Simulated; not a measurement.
The calculation used an electronic-structure code, DFT PBE, scalar-relativistic, plane waves, PAW. All cells share a 420 eV cutoff and Γ-centred k meshes spaced at most about 0.3 Å⁻¹ (about 0.25 or finer for metals, 2π included). No spin polarisation.

All energies are static (0 K, no zero-point motion).

**Question.** Which of these relaxed structures of Zr₃SiO is the lowest in energy?
A.

```xyz
5
Lattice="3.0584 0.0000 0.0000 0.0000 3.0584 0.0000 0.0000 0.0000 10.1855" Properties=species:S:1:pos:R:3 pbc="T T T"
Zr    0.0000    0.0000    0.0000
Zr    0.0000    0.0000    3.3021
Zr    0.0000    0.0000    6.8835
Si    1.5292    1.5292    5.0928
O     1.5292    1.5292    0.0000
```

B.

```xyz
5
Lattice="4.3948 0.0000 0.0000 0.0000 4.3948 0.0000 0.0000 0.0000 4.3948" Properties=species:S:1:pos:R:3 pbc="T T T"
Zr    2.1974    0.0000    2.1974
Zr    0.0000    2.1974    2.1974
Zr    2.1974    2.1974    0.0000
Si    0.0000    0.0000    0.0000
O     2.1974    2.1974    2.1974
```

**Answer.** B. The other, A, lies 283 meV/atom higher. Forms: B antiperovskite type, Pm-3m; A P4/mmm. Counting Si or Zr atoms around O (for each partner element, those within 1.25 times its shortest distance or 1.15 times the sum of covalent radii, where it is the nearest in units of that sum or under 1.3): B has O 6; A has O 4. Both come from invented guesses.

Cells relaxed within their symmetry can be saddle points. Some types were kept out of the candidates beforehand, so the set may lack a known form.
